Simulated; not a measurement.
The following input was run with an electronic-structure code.

```yaml
crystal:
  lattice:
    - [3.8774638929, 0.0, 0.0]
    - [-1.9387319464, 3.3579822335, 0.0]
    - [0.0, 0.0, 32.0]
  atoms:
    - { symbol: Mg, position: [0.0, 0.0, 0.5] }
    - { symbol: I, position: [0.3333333333, 0.6666666667, 0.5576169617] }
    - { symbol: I, position: [0.3333333333, 0.6666666667, 0.4423830383] }
  periodic: [true, true, false]
basis:
  ecutwfc: 420
kpoints:
  mp_grid: { grid: [6, 6, 1] }
  band_path:
    path:
      - [0, 0, 0]
      - [0.5, 0, 0]
      - [0.333333333333, 0.333333333333, 0]
      - [0, 0, 0]
    npoints: 8
hamiltonian:
  xc: pbe
  dispersion: d3bj
scf:
  occupations: { method: gaussian, width: 0.02 }
output:
  forces: true
  stress: true
  eigenvalues: true
relax:
  adjacent_minimum: "off"
  f_tol: 0.01
  max_steps: 40
```

It can be run as
```bash
dft run input.yaml --threads 1 --pin off --backend cpu --events-out ev --progress --plain --runs-dir out  # memory cap (--max-ram) not shown
```

These are results of DFT PBE+D3(BJ), scalar-relativistic, plane waves, PAW, not measurements.

Abridged output (final results; tables in files aren't shown):

```
SCF converged after 2 iterations
Free energy (F): -16952.946082 eV
Harris-Foulkes:  -16952.946082 eV  (|F-HF|=2.09e-8)
Internal energy: -16952.946082 eV  (E = F + TS)
E sigma→0 (E₀):  -16952.946082 eV
Fermi energy:    -4.345395 eV
--- Per-component energies (eV) ---
  E_band       = -1614.171937
  E_kinetic    = 455.764307
  E_local      = -86381.694159  (includes V_loc(G=0)·N_el)
  E_nonlocal   = -85.822980
  E_hartree    = 42778.149309
  E_xc         = -286.014270
  E_vxc        = -295.805512  (∫ρ·V_xc dr)
  E_paw        = -9925.843256  (= ΣΔE_a)
  E_vpaw       = -862.927046  (= ΣTr[D̂ρ^β])
  E_aug_tail   = -0.000026  (compensation charges beyond the density's cutoff)
  E_ewald      = 36493.280653
  E_disp       = -0.765659  (pairwise vdW)
  E_smearing   =  0.000000  (= −TS)
--- Forces (eV/Å), atoms counted from 1 ---
  atom   1  Mg     0.00000000     0.00000000     0.00000000
  atom   2  I      0.00000000     0.00000000    -0.00559158
  atom   3  I      0.00000000     0.00000000     0.00559158
--- 2D stress c σ (N/m, compression-positive) ---
        2.652555       0.000000       0.000000
        0.000000       2.652555       0.000000
        0.000000       0.000000       0.000000
  P = ½ c Tr σ = 2.6526 N/m
--- Band table (eV; the first three rows and the last of 7) ---
  k-point 0: bands = ["-81.5768", "-49.8230", "-49.8208", "-49.8208", "-49.8208", "-49.8200", "-49.8200", "-49.8144", "-49.8144", "-49.8143", "-49.8143", "-48.3416", "-48.3416", "-48.3055", "-18.4313", "-17.9639", "-9.9514", "-7.4686", "-6.0192", "-6.0192", "-5.6024", "-5.6024", "-2.4376", "-0.6010 (-0.6022°)", "-0.4916 (-0.4934°)", "0.1959", "0.4161"]
  k-point 1: bands = ["-81.5767", "-49.8227", "-49.8209", "-49.8208", "-49.8206", "-49.8203", "-49.8200", "-49.8144", "-49.8143", "-49.8138", "-49.8137", "-48.3422", "-48.3418", "-48.3053", "-18.2515", "-17.8011", "-9.7384", "-7.3722", "-7.2983", "-6.7928", "-6.3141", "-5.8684", "-1.8213", "-0.3787 (-0.3789°)", "-0.1315 (-0.1339°)", "-0.0978", "0.8251"]
  k-point 2: bands = ["-81.5767", "-49.8223", "-49.8211", "-49.8209", "-49.8209", "-49.8201", "-49.8200", "-49.8142", "-49.8142", "-49.8127", "-49.8126", "-48.3435", "-48.3420", "-48.3048", "-17.8397", "-17.4330", "-9.5636", "-8.8287", "-8.5481", "-6.8414", "-6.8043", "-6.3237", "-2.3069", "-1.6994", "0.0104 (0.0104°)", "0.2403", "0.7800"]
  k-point 6: bands = ["-81.5767", "-49.8217", "-49.8213", "-49.8210", "-49.8209", "-49.8204", "-49.8195", "-49.8131", "-49.8130", "-49.8130", "-49.8129", "-48.3437", "-48.3430", "-48.3045", "-17.4803", "-17.1163", "-9.4502", "-9.0179", "-8.5971", "-8.4573", "-8.2889", "-6.4618", "-2.2464", "-2.1349", "1.2487", "1.5217", "1.7601"]
  ° read free of the cell's end (the report's vacuum.weakly_bound_levels)
--- Relaxed structure (4 steps of the walk, 4 accepted, 0 SCFs on fresh bases) ---
  F+E_penalty+E_count = -16952.94608182 eV   max|allowed force component| = 5.592e-3 eV/Å
  cell:  # Å, volume = 416.6546 Å³
    - [3.87746389, 0.0, 0.0]
    - [-1.93873194, 3.35798223, 0.0]
    - [0.0, 0.0, 32.0]
  atoms:
    - { symbol: Mg, position: [0.0, 0.0, 0.5] }
    - { symbol: I, position: [0.33333333, 0.66666666, 0.55835870] }
    - { symbol: I, position: [0.33333333, 0.66666666, 0.44164129] }
```

The relaxation met its thresholds.

Time and hardware: the PBE+D3(BJ) relaxation behind this (3 atoms in its input) took 69 s on one thread (processor not recorded). The program was a development build.
